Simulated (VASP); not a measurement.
# SiC in VASP: single point with r2SCAN

Aim: the single point of SiC with r2SCAN.

All numbers are computed with VASP 6.6.1; they aren't measurements. Logs are shortened: lines on timing, memory, paths and dates and some standing lists are left out, and cuts for length are marked.

### 1 Starting point

The cell holds a slab with vacuum, 2 atoms: a = 3.123 Å, b = 3.123 Å, c = 28.000 Å, α = 90.00°, β = 90.00°, γ = 120.00°.

The cell was built by a generator and needn't be a form met in nature.

### 2 Single point, r2SCAN

Input file POSCAR:

```
SiC
1.0
    3.1230000000      0.0000000000      0.0000000000
   -1.5615000000      2.7045973360      0.0000000000
    0.0000000000      0.0000000000     28.0000000000
C Si
1 1
Direct
    0.3333333333      0.6666666667      0.5000000000
    0.6666666667      0.3333333333      0.5000000000
```

Input file INCAR.step1:

```
PREC = Accurate
ENCUT = 520
ISMEAR = 0
SIGMA = 0.02
LREAL = F
LASPH = T
NELM = 60
LDIPOL = T
IDIPOL = 3
DIPOL = 0.5 0.5 0.500
NBANDS = 11
GGA = PE
ALGO = Normal
EDIFF = 1E-4
LWAVE = T
LCHARG = F
```

Input file INCAR.step2:

```
PREC = Accurate
ENCUT = 520
EDIFF = 1E-6
ISMEAR = 0
SIGMA = 0.02
LREAL = F
LASPH = T
NELM = 60
ALGO = Normal
ISIF = 2
LWAVE = F
LCHARG = F
LDIPOL = T
IDIPOL = 3
DIPOL = 0.5 0.5 0.500
METAGGA = R2SCAN
LMIXTAU = T
NBANDS = 11
ISTART = 1
```

Input file KPOINTS:

```
Automatic mesh
0
Gamma
  9 9 1
```

Potentials or basis: VASP PAW PBE potentials, release 64 (C, Si).

Command:

```
> cat potpaw_PBE.64/C/POTCAR potpaw_PBE.64/Si/POTCAR > POTCAR
> cp INCAR.step1 INCAR
> mpirun -np 1 vasp_std > vasp.out
> cp INCAR.step2 INCAR
> mpirun -np 1 vasp_std > vasp.out
```

OUTCAR:

```text
PREC = Accurate
   ENCUT = 520
   EDIFF = 1E-6
   ISMEAR = 0
   LREAL = F
   LASPH = T
   NELM = 60
   ISIF = 2
   METAGGA = R2SCAN
   ISTART = 1

 ion  position               nearest neighbor table
   1  0.333  0.667  0.500-   2 1.80   2 1.80   2 1.80
   2  0.667  0.333  0.500-   1 1.80   1 1.80   1 1.80

  LATTYP: Found a hexagonal cell.
 ALAT       =     3.1230000000
 C/A-ratio  =     8.9657380724

  Lattice vectors:

 A1 = (   3.1230000000,   0.0000000000,   0.0000000000)
 A2 = (  -1.5615000000,   2.7045973360,   0.0000000000)
 A3 = (   0.0000000000,   0.0000000000,  28.0000000000)

Analysis of symmetry for initial positions (statically):
=====================================================================
 Subroutine PRICEL returns:
 Original cell was already a primitive cell.

 Routine SETGRP: Setting up the symmetry group for a
 hexagonal supercell.

 Subroutine GETGRP returns: Found 12 space group operations
 (whereof 12 operations were pure point group operations)
 out of a pool of 24 trial point group operations.

The static configuration has the point symmetry D_3h.

Analysis of symmetry for dynamics (positions and initial velocities):
=====================================================================
 Subroutine PRICEL returns:
 Original cell was already a primitive cell.

 Routine SETGRP: Setting up the symmetry group for a
 hexagonal supercell.

 Subroutine GETGRP returns: Found 12 space group operations
 (whereof 12 operations were pure point group operations)
 out of a pool of 24 trial point group operations.

The dynamic configuration has the point symmetry D_3h.

 Subroutine INISYM returns: Found 12 space group operations
 (whereof 12 operations are pure point group operations),
 and found     1 'primitive' translations

----------------------------------------------------------------------------------------

                                     Primitive cell

  volume of cell :     236.5008

  direct lattice vectors                    reciprocal lattice vectors
     3.123000000  0.000000000  0.000000000     0.320204931  0.184870403  0.000000000
    -1.561500000  2.704597336  0.000000000     0.000000000  0.369740806  0.000000000
     0.000000000  0.000000000 28.000000000     0.000000000  0.000000000  0.035714286

  length of vectors
     3.123000000  3.123000000 28.000000000     0.369740806  0.369740806  0.035714286

  position of ions in fractional coordinates (direct lattice)
     0.333333333  0.666666667  0.500000000
     0.666666667  0.333333333  0.500000000

  ion indices of the primitive-cell ions
   primitive index   ion index
                 1           1
                 2           2

----------------------------------------------------------------------------------------

 KPOINTS: Automatic mesh

Automatic generation of k-mesh.
 Grid dimensions read from file:
 generate k-points for:    9    9    1

 Generating k-lattice:

  Cartesian coordinates                     Fractional coordinates (reciprocal lattice)
     0.035578326  0.020541156  0.000000000     0.111111111 -0.000000000  0.000000000
     0.000000000  0.041082312  0.000000000     0.000000000  0.111111111  0.000000000
     0.000000000  0.000000000  0.035714286     0.000000000  0.000000000  1.000000000

  Length of vectors
     0.041082312  0.041082312  0.035714286

  Shift w.r.t. Gamma in fractional coordinates (k-lattice)
     0.000000000  0.000000000  0.000000000

 Subroutine IBZKPT returns following result:
 ===========================================

 Found     12 irreducible k-points:

 Following reciprocal coordinates:
            Coordinates               Weight
  0.000000  0.000000  0.000000      1.000000
  0.111111  0.000000  0.000000      6.000000
  0.222222  0.000000  0.000000      6.000000
  0.333333  0.000000  0.000000      6.000000
  0.444444  0.000000  0.000000      6.000000
  0.111111  0.111111  0.000000      6.000000
  0.222222  0.111111  0.000000     12.000000
  0.333333  0.111111  0.000000     12.000000
  0.444444  0.111111  0.000000      6.000000
  0.222222  0.222222  0.000000      6.000000
  0.333333  0.222222  0.000000     12.000000
  0.333333  0.333333  0.000000      2.000000
   k-points           NKPTS =     12   k-points in BZ     NKDIM =     12   number of bands    NBANDS=     11
   number of dos      NEDOS =    301   number of ions     NIONS =      2
   total plane-waves  NPLWV = 120960
   dimension x,y,z NGX =    24 NGY =   24 NGZ =  210
   dimension x,y,z NGXF=    48 NGYF=   48 NGZF=  420
   ions per type =               1   1
   NGX,Y,Z   is equivalent  to a cutoff of  12.78, 12.78, 12.47 a.u.
   NGXF,Y,Z  is equivalent  to a cutoff of  25.55, 25.55, 24.94 a.u.
 SYSTEM =  unknown system
   PREC   = accura    normal or accurate (medium, high low for compatibility)
   ISTART =      1    job   : 0-new  1-cont  2-samecut
   ICHARG =      0    charge: 1-file 2-atom 10-const
   ISPIN  =      1    spin polarized calculation?
   LNONCOLLINEAR =      F non collinear calculations
   LSORBIT =      F    spin-orbit coupling
   LASPH  =      T    aspherical Exc in radial PAW
   ENCUT  =  520.0 eV  38.22 Ry    6.18 a.u.   5.81  5.81 52.06*2*pi/ulx,y,z
   NELM   =     60;   NELMIN=  2; NELMDL=  0     # of ELM steps
   EDIFF  = 0.1E-05   stopping-criterion for ELM
   LREAL  =      F    real-space projection
   EDIFFG = 0.1E-04   stopping-criterion for IOM
   NSW    =      0    number of steps for IOM
   IBRION =     -1    ionic relax: 0-MD 1-quasi-New 2-CG
   NFREE  =      0    steps in history (QN), initial steepest desc. (CG)
   ISIF   =      2    stress and relaxation
   ISYM   =      2    0-nonsym 1-usesym 2-fastsym
   POTIM  = 0.5000    time-step for ionic-motion
   TEBEG  =    0.0;   TEEND  =   0.0 temperature during run
   PSTRESS=    0.0 pullay stress
   NELECT =       8.0000    total number of electrons
   NUPDOWN=      -1.0000    fix difference up-down
   EMIN   =  10.00;   EMAX   =-10.00  energy-range for DOS
   EFERMI =   0.00;   METHOD = LEGACY
   ISMEAR =     0;   SIGMA  =   0.02  broadening in eV -4-tet -1-fermi 0-gaus
   EFERMI_NEDOS =   21; number of points for ismear=-14 and -15
   IALGO  =     38    algorithm
   IMIX   =      4    mixing-type and parameters
     AMIX     =   0.40;   BMIX     =  1.00
     AMIX_MAG =   1.60;   BMIX_MAG =  1.00
  volume/ion in A,a.u.               =     118.25       797.99
  Fermi-wavevector in a.u.,A,eV,Ry     =   0.529453  1.000521  3.813989  0.280320
  Thomas-Fermi vector in A             =   1.551556
   LORBIT       =      0    0 simple, 1 ext, 2 COOP (PROOUT), +10 PAW based schemes
   METAGGA = R2SCAN    functional components
   LHFCALC =     F    Hartree Fock is set to
   AEXX    =    0.0000 exact exchange contribution
   IVDW    =     0    specifies the selected vdW correction
   LEPSILON=     F    determine dielectric tensor
   LRPA    =     F    only Hartree local field effects (RPA)
 non-spin polarized calculation
 Gauss-broadening in eV      SIGMA  =   0.02
  energy-cutoff  :      520.00
  volume of cell :      236.50
 maximum number of plane-waves:      6406
 NGX is ok and might be reduce to    24
   NGX = 11   NGY = 11   NGZ =105

 dipolmoment           0.000000      0.000000      0.000000 electrons x Angstroem

 number of electron       8.0000001 magnetization

 dipolmoment           0.000000      0.000000     -0.000000 electrons x Angstroem

 Free energy of the ion-electron system (eV)
  ---------------------------------------------------
  ext. energy  EPLUGINS =         0.00000000
  ---------------------------------------------------
  free energy    TOTEN  =       -18.17917240 eV

  energy without entropy =      -18.17917240  energy(sigma->0) =      -18.17917240

 E-fermi :  -3.8790     XC(G=0):  -1.5293

 val. band max:       -4.0319518695   @ k =   0.3333   0.3333   0.0000
 cond. band min:      -1.2830307976   @ k =   0.3333   0.3333   0.0000
 fundamental gap:      2.7489210719
 Fermi energy:        -3.8790151970

 k-point     1 :       0.0000    0.0000    0.0000
  band No.  band energies     occupation
      1     -18.3693      2.00000
      2      -7.9109      2.00000
      3      -5.4653      2.00000
      4      -5.4653      2.00000
      5      -0.6326      0.00000
      6       1.1112      0.00000
      7       1.2192      0.00000
      8       1.6616      0.00000
      9       1.6853      0.00000
     10       2.4513      0.00000
     11       2.7073      0.00000

 k-point     2 :       0.1111    0.0000    0.0000
  band No.  band energies     occupation
      1     -18.1630      2.00000
      2      -7.6908      2.00000
      3      -6.3485      2.00000
      4      -5.7036      2.00000
      5      -0.2913      0.00000
      6       1.3461      0.00000
      7       1.4751      0.00000
      8       1.9238      0.00000
      9       1.9282      0.00000
     10       2.6900      0.00000
     11       2.9196      0.00000

 k-point     3 :       0.2222    0.0000    0.0000
  band No.  band energies     occupation
      1     -17.5590      2.00000
      2      -8.2384      2.00000
      3      -7.0447      2.00000
      4      -6.2242      2.00000
      5       0.3408      0.00000
      6       1.8906      0.00000
      7       2.0809      0.00000
      8       2.2946      0.00000
      9       2.5288      0.00000
     10       2.8955      0.00000
     11       3.1442      0.00000

 k-point     4 :       0.3333    0.0000    0.0000
  band No.  band energies     occupation
      1     -16.6251      2.00000
      2     -10.2769      2.00000
      3      -6.7175      2.00000
      4      -6.0395      2.00000
      5       0.4344      0.00000
      6       0.6748      0.00000
      7       2.5359      0.00000
      8       3.4858      0.00000
      9       3.5246      0.00000
     10       4.0360      0.00000
     11       4.1048      0.00000

 k-point     5 :       0.4444    0.0000    0.0000
  band No.  band energies     occupation
      1     -15.6436      2.00000
      2     -11.8655      2.00000
      3      -7.0000      2.00000
      4      -4.9719      2.00000
      5      -0.9687      0.00000
      6       0.1622      0.00000
      7       3.9720      0.00000
      8       5.1548      0.00000
      9       5.2895      0.00000
     10       5.7210      0.00000
     11       5.7378      0.00000

 k-point     6 :       0.1111    0.1111    0.0000
  band No.  band energies     occupation
      1     -17.7574      2.00000
      2      -7.5742      2.00000
      3      -7.2571      2.00000
      4      -6.2619      2.00000
      5       0.2545      0.00000
      6       1.7690      0.00000
      7       1.9817      0.00000
      8       2.3655      0.00000
      9       2.4079      0.00000
     10       2.9466      0.00000
     11       3.1814      0.00000

 k-point     7 :       0.2222    0.1111    0.0000
  band No.  band energies     occupation
      1     -16.9827      2.00000
      2      -9.3351      2.00000
      3      -7.0431      2.00000
      4      -6.4244      2.00000
      5       1.0018      0.00000
      6       1.4476      0.00000
      7       2.5632      0.00000
      8       3.0231      0.00000
      9       3.0344      0.00000
     10       3.5735      0.00000
     11       3.5902      0.00000

 k-point     8 :       0.3333    0.1111    0.0000
  band No.  band energies     occupation
      1     -15.9751      2.00000
      2     -11.1044      2.00000
      3      -7.5844      2.00000
      4      -5.3294      2.00000
      5      -0.2461      0.00000
      6       1.1353      0.00000
      7       3.4012      0.00000
      8       4.4122      0.00000
      9       4.5346      0.00000
     10       4.9659      0.00000
     11       5.0724      0.00000

 k-point     9 :       0.4444    0.1111    0.0000
  band No.  band energies     occupation
      1     -15.3391      2.00000
      2     -12.0198      2.00000
      3      -7.7715      2.00000
      4      -4.6236      2.00000
      5      -1.2234      0.00000
      6       1.0434      0.00000
      7       4.6151      0.00000
      8       5.3727      0.00000
      9       5.8100      0.00000
     10       6.5139      0.00000
     11       6.5493      0.00000

 k-point    10 :       0.2222    0.2222    0.0000
  band No.  band energies     occupation
      1     -16.1091      2.00000
      2     -10.4769      2.00000
      3      -8.2961      2.00000
      4      -5.4717      2.00000
      5       0.2264      0.00000
      6       2.1443      0.00000
      7       3.5253      0.00000
      8       4.1262      0.00000
      9       4.2729      0.00000
     10       4.6622      0.00000
     11       4.7222      0.00000

 k-point    11 :       0.3333    0.2222    0.0000
  band No.  band energies     occupation
      1     -15.2372      2.00000
      2     -11.5189      2.00000
      3      -9.0344      2.00000
      4      -4.4855      2.00000
      5      -0.9659      0.00000
      6       2.7632      0.00000
      7       4.0454      0.00000
      8       4.5755      0.00000
      9       6.0185      0.00000
     10       6.0706      0.00000
     11       6.2920      0.00000

 k-point    12 :       0.3333    0.3333    0.0000
  band No.  band energies     occupation
      1     -14.8743      2.00000
      2     -11.5351      2.00000
      3      -9.8228      2.00000
      4      -4.0320      2.00000
      5      -1.2830      0.00000
      6       3.3366      0.00000
      7       3.6392      0.00000
      8       5.3211      0.00000
      9       7.0293      0.00000
     10       7.8665      0.00000
     11       7.8912      0.00000

------------------------ aborting loop because EDIFF is reached ----------------------------------------

 vacuum level on the upper side and lower side of the slab       (xc-potential included)        -0.002        -0.002

  FORCE on cell =-STRESS in cart. coord.  units (eV):
  Direction    XX          YY          ZZ          XY          YZ          ZX
  --------------------------------------------------------------------------------------
  -------------------------------------------------------------------------------------
  Total       -1.8054421     -1.8054421     -0.0061088      0.0000000      0.0000000      0.0000000
  in kB      -12.2309874    -12.2309874     -0.0413838      0.0000000      0.0000000      0.0000000
  external PRESSURE =      -8.1677862 kB  Pullay stress =       0.0000000 kB

 VOLUME and BASIS-vectors are now :
 -----------------------------------------------------------------------------
  energy-cutoff  :      520.00
  volume of cell :      236.50
      direct lattice vectors                 reciprocal lattice vectors
     3.123000000  0.000000000  0.000000000     0.320204931  0.184870403  0.000000000
    -1.561500000  2.704597336  0.000000000     0.000000000  0.369740806  0.000000000
     0.000000000  0.000000000 28.000000000     0.000000000  0.000000000  0.035714286

 POSITION                                       TOTAL-FORCE (eV/Angst)
 -----------------------------------------------------------------------------------
     -0.00000      1.80306     14.00000        -0.000000     -0.000000      0.000000
      1.56150      0.90153     14.00000         0.000000      0.000000      0.000000
 -----------------------------------------------------------------------------------
    total drift:                               -0.000002      0.000001     -0.000000

  FREE ENERGIE OF THE ION-ELECTRON SYSTEM (eV)
  ---------------------------------------------------
  free  energy   TOTEN  =       -18.1791723968 eV

  energy  without entropy=      -18.1791723968  energy(sigma->0) =      -18.17917240

 vacuum level on the upper side and lower side of the slab         1.161         1.161
```

It took 84 s on 1 thread of Intel Xeon 6975P-C (Granite Rapids), shared host; peak memory 0.37 GiB.

What came out:

* Free energy: -18.1792 eV
* Band gap on the k mesh: 2.75 eV, direct

Caveat: the PAW data sets were made with another functional, which shifts forces and pressure a little. r2SCAN opens gaps a little over a GGA but as a rule still falls short of measured ones.
